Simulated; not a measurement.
Method: DFT PBE, scalar-relativistic, plane waves, PAW. Settings: cutoff 420 eV, Γ-centred meshes spaced at most about 0.3 Å⁻¹, and about 0.25 Å⁻¹ or finer for metals (2π included), Gaussian smearing. No spin polarisation.

All energies are static (0 K, no zero-point motion).

Compare these two cells of Zr₂Cl, each relaxed at this level.

A.

```xyz
6
Lattice="3.3406 0.0000 0.0000 -1.6703 2.8930 0.0000 0.0000 0.0000 15.2116" Properties=species:S:1:pos:R:3 pbc="T T T"
Zr    0.0000    0.0000   11.4446
Zr    0.0000    0.0000    3.7670
Zr    0.0000    1.9287    1.2826
Zr    1.6703    0.9643   13.9291
Cl    0.0000    1.9287    9.6654
Cl    1.6703    0.9643    5.5462
```

B.

```xyz
3
Lattice="1.6538 0.9548 6.5275 -1.6538 0.9548 6.5275 0.0000 -1.9097 6.5275" Properties=species:S:1:pos:R:3 pbc="T T T"
Zr    0.0000    0.0000    4.4996
Zr    0.0000    0.0000    8.5803
Cl    0.0000    0.0000   19.5585
```

Question: Which form is favoured at zero pressure, and by what margin per atom?

Answer: A is lower, by 234 meV/atom. A has space group P-3m1 (No. 164), 24.5 Å³/atom and no gap on its mesh; B has the anti-3R molybdenite type, space group R3m (No. 160), 20.6 Å³/atom and no gap. Counting Cl atoms around Zr (those within 1.25 times the shortest such distance or 1.15 times the sum of covalent radii, 1.27 where that leaves under three; a plus sign parts nearer from farther groups; the shortest distance is added where it exceeds 1.18 times the sum of covalent radii; a slash parts the counts of unlike sites), A has Zr 3/3+3 from 4.7 Å and B has Zr 3. In A, Zr on its first site has 3 Cl at 2.62 Å, 3 Zr at 3.15 Å and 6 Zr at 3.34 Å; around Zr on its second site lie 12 Zr at 3.15–3.34 Å; Cl is surrounded by 3 Zr at 2.62 Å. In B, Zr on its first site is surrounded by 3 Cl at 2.77 Å, 3 Zr at 3.10 Å and 6 Zr at 3.31 Å; Zr on its second site is surrounded by 3 Cl at 2.82 Å, 3 Zr at 3.10 Å and 6 Zr at 3.31 Å; around Cl lie 6 Zr at 2.77–2.82 Å and 6 Cl at 3.31 Å. Both come from invented guesses.

In R3m an odd number of electrons in the primitive cell allows no gap without spin; a larger cell or a magnetic state could open one. A magnetic state wasn't ruled out in cells without spin, among them R3m. Cells relaxed within their symmetry can be saddle points.
